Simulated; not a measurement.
**SbRh, a cell with some sites substituted**

```
CELL_PARAMETERS angstrom
6.05167 -0.07416 0.04186
-0.04724 3.89433 0.02527
0.04469 0.04235 6.37779
ATOMIC_POSITIONS crystal
Rh 0.05144 0.26019 0.22160
Rh 0.46505 0.76180 0.70704
Rh 0.53243 0.27039 0.29007
Rh 0.93543 0.74240 0.79576
Sb 0.20738 0.23467 0.57956
Sb 0.32478 0.75843 0.08843
Sb 0.70314 0.25614 0.90990
Sb 0.78766 0.76730 0.43022
```

Method: r2SCAN, no spin polarisation; PAW, plane waves to 500 eV, 3×5×3 (shifted by 0, 0.5, 0 steps) mesh, fermi-dirac occupations (width 0.0521 eV), atoms fixed.

**Stress.** The pressure is 4.6 GPa (compression positive), so with the atoms held at these fractions the cell would first expand; the forces are large, so a full relaxation may end otherwise. The principal stresses 0.3, 4.5, 9.1 GPa differ, so its shape would change too.
**Electronic structure.** It is a metal, with about 3.9 states/eV a cell as the mean within 0.25 eV of the Fermi level, mostly Rh d (60 %) and Sb p (28 %).
**Formation energy.** -0.35 eV an atom against the elements' usual phases (free molecules for gases, crystals otherwise, with no correction for O₂ or N₂), so it is bound against them; other compounds may still compete. Relaxing would lower it.
**Charges.** Bader charges in e: Sb +0.47 to +0.55, Rh -0.52 to -0.44. In the mean Sb gives up most and Rh takes most.
**Contacts.** Rh–Sb at 2.43 Å: least valence density 0.62 e/Å³ and ELF 0.41 there. Rh–Rh at 2.91 Å: least valence density 0.28 e/Å³ and ELF 0.24 there. Both are smooth PAW fields, read partly inside the augmentation spheres.
**Forces.** The largest is on Rh4: 3.01 eV/Å, components (2.85, 0.81, 0.49). It makes 134° with the line to a nearest neighbour, Sb7 at 2.43 Å.

Origin: a cell with some sites substituted, so it need not be a known compound. Caveats: the k mesh is coarse if the cell is a metal; atoms or cell far from equilibrium.

The run behind this (8 atoms in its input) needed 99 s on 2 threads (processor not recorded). The program was a development build.
